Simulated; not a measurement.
Level of theory: DFT PBE, scalar-relativistic, plane waves, PAW. Cutoff 420 eV, Γ-centred 10×10×2 mesh (16-atom cell), Gaussian smearing of 0.10 eV, no spin polarisation.

Formation energies are uncorrected and count from the elements' standard states at the same level.

**Question.** Suggest a trial structure for a tetragonal metal that holds N and 2 more elements, with a formation energy near −0.42 eV/atom and about 18 Å³ per atom, in a cell of 16 atoms.

**Answer.** Li6ZrN, space group P4/nmm (No. 129). Around Li on its first site lie 12 Li at 2.93–3.22 Å; around Li on its second site lie 8 Li at 2.99–3.01 Å and 4 Li at 3.22 Å; around Zr lie 5 N at 2.22–2.27 Å, 4 Li at 3.05 Å and 8 Zr at 3.18–3.22 Å; N is surrounded by 1 Li at 2.03 Å and 5 Zr at 2.22–2.27 Å; 4 more sites not described.

```
CELL_PARAMETERS angstrom
3.21683 0.00000 0.00000
0.00000 3.21683 0.00000
0.00000 0.00000 27.75530
ATOMIC_POSITIONS crystal
Li 0.00000 0.50000 0.82031
Li 0.00000 0.50000 0.67734
Li 0.50000 0.00000 0.17969
Li 0.50000 0.00000 0.32266
Li 0.50000 0.00000 0.88690
Li 0.00000 0.50000 0.11310
Li 0.50000 0.00000 0.74738
Li 0.50000 0.00000 0.60633
Li 0.50000 0.00000 0.46488
Li 0.00000 0.50000 0.39367
Li 0.00000 0.50000 0.25262
Li 0.00000 0.50000 0.53512
Zr 0.50000 0.00000 0.04000
Zr 0.00000 0.50000 0.96000
N 0.50000 0.00000 0.95994
N 0.00000 0.50000 0.04006
```

- Volume per atom: 17.95 Å³
- Density: 1.70 g/cm³
- Formation energy: −0.42 eV/atom
- Gap on the 10×10×2 mesh of the 16-atom cell: 0 eV (a metal)

The cell was found from a proposed guess, not taken from experiment. The answer needn't be unique; the calculation gave this one.

A later test with randomly moved atoms came back to the same energy, though modes that don't fit the test's cell weren't probed.

Wall time of the runs with 16 atoms in the input, where recorded: PBE single point, 42 s; PBE cell relaxation (2 runs), 2 to 6.3 min each. They ran on one thread of Intel Xeon Platinum 8259CL (Skylake/Cascade Lake). Launch command: `dft run input.yaml --threads 1 --pin off --max-ram 2560MiB --backend cpu --events-out ev --progress --plain --runs-dir out`. The times give a sense of scale, and aren't a controlled comparison. The hosts were shared, so the times are rough. The program was a development build.
